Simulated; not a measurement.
7 guesses for Li4TaO and where they end

All numbers below come from an electronic-structure code, DFT PBE, scalar-relativistic, plane waves, PAW. All cells share a 420 eV cutoff and Γ-centred k meshes spaced at most about 0.3 Å⁻¹ (about 0.25 or finer for metals, 2π included). Collinear spin in cells that started with moments and kept them past the coarse steps, no spin elsewhere.

Each guess was relaxed in cell and atoms at zero pressure, within the symmetry of its start. All energies are static (0 K, no zero-point motion). Coordination counts Li or Ta atoms around O (for each partner element, those within 1.25 times its shortest distance or 1.15 times the sum of covalent radii, where it is the nearest in units of that sum or under 1.3; a plus sign parts groups by distance over the sum of covalent radii; the shortest distance is added where it exceeds 1.18 times the sum of covalent radii).

```tsv
guess	made from	start group	V start (Å³/atom)	end group	V end (Å³/atom)	coordination at the end	gap on mesh (eV)	largest moment (μB)	E over the lowest end (meV/atom)
1	LaFeNi4 type	P-6m2	12.5	P-6m2	15.3	O 3	0	1.0	1092
2	random cell	P4mm	7.1	?	?	?	?	?	?
3	MnFeSi4 type	P4/mmm	10.6	P4/mmm	15.7	O 8	0	-	0
4	LaCoNi4 type	Cmmm	12.4	Cmmm	12.3	O 8	0	-	757
5	Zr4FeNi type	I422	14.8	I422	17.6	O 2	0	-	127
6	TiBe4Nb type	F-43m	13.5	F-43m	14.8	O 4 from 3.1 Å	0	1.7	1111
7	MgAlB4 type	P6/mmm	9.9	P6/mmm	10.9	O 12	0	-	324
```

Guess 2 as it starts:

```xyz
6
Lattice="3.7031 0.0000 0.0000 0.0000 3.7031 0.0000 0.0000 0.0000 3.0852" Properties=species:S:1:pos:R:3 pbc="T T T"
Li    2.8566    1.8516    0.8833
Li    0.8465    1.8516    0.8833
Li    1.8516    2.8566    0.8833
Li    1.8516    0.8465    0.8833
Ta    1.8516    1.8516    2.4021
O     1.8516    1.8516    1.3499
```

Question: Fill in the missing row: what does this guess relax into, and where does it rank?

Answer: It ends in space group P4/mmm (No. 123), with a = 7.310 Å, c = 3.929 Å, 35.0 Å³/atom and no gap, with moments up to 0.7 μB. It lies 0.45 eV/atom over the lowest end, above guess 7 and below guess 4. Counting Li or Ta atoms around O, this end has O 2+4 and the lowest (guess 3) has O 8.

```
Li Ta O
1.0
     7.30984    0.00000    0.00000
     0.00000    7.30984    0.00000
     0.00000    0.00000    3.92928
Li Ta O
4 1 1
Direct
  0.79629 0.50000 0.00000
  0.20371 0.50000 0.00000
  0.50000 0.79629 0.00000
  0.50000 0.20371 0.00000
  0.50000 0.50000 0.50000
  0.50000 0.50000 0.00000
```

Formation energies are uncorrected and refer to the elements' standard structures at the same level (O₂ as a molecule).

Question: Is the lowest end bound against the elements?

Answer: Yes: its formation energy is −0.39 eV/atom. A negative formation energy is needed for stability but isn't enough: competing phases decide.

Spin–orbit coupling, which can matter for Ta, is left out. A magnetic state wasn't ruled out in cells without spin, among them I422, Cmmm. Another magnetic order may lie lower. Cells relaxed within their symmetry can be saddle points. A lower structure may well exist outside this small set. Some types were kept out of the candidates beforehand, so the set may lack a known form.

All the relaxed ends are metallic, as expected for so reduced a composition: once the oxygen 2p shell is filled, electrons remain for Ta d and Li-derived states. Oxygen coordination alone doesn't set the ranking, since O 8 occurs both in the lowest end and in guess 4, 757 meV/atom higher.

Guess 2 opens into linear Ta–O–Ta chains, with four Li around each oxygen completing an octahedron. This satisfies oxygen locally, but the large volume of 35.0 Å³/atom leaves wide voids and keeps the Ta atoms too far apart for strong direct d–d bonding. That probably explains much of its energy penalty, and narrow Ta d states may carry its moment. At 0.45 eV/atom over an end bound by only 0.39 eV/atom, it is unbound even against the elements.

The negative formation energy of guess 3 probably reflects mainly the strength of bonding to oxygen, not a favourable Li–Ta framework. Because Li₂O is very stable and Li and Ta scarcely mix, separation into Li₂O, Li and Ta is the likely fate of this composition.

Time and hardware: 7 of the runs behind this (PBE cell relaxation; inputs of 6 atoms) took 31 s to 3.3 min of wall time each (median 83 s), on one thread of Intel Xeon Platinum 8259CL (Skylake/Cascade Lake). Launch command: `dft run input.yaml --threads 1 --pin off --max-ram 2560MiB --backend cpu --events-out ev --progress --plain --runs-dir out`. The hosts were shared, and the program was a development build.
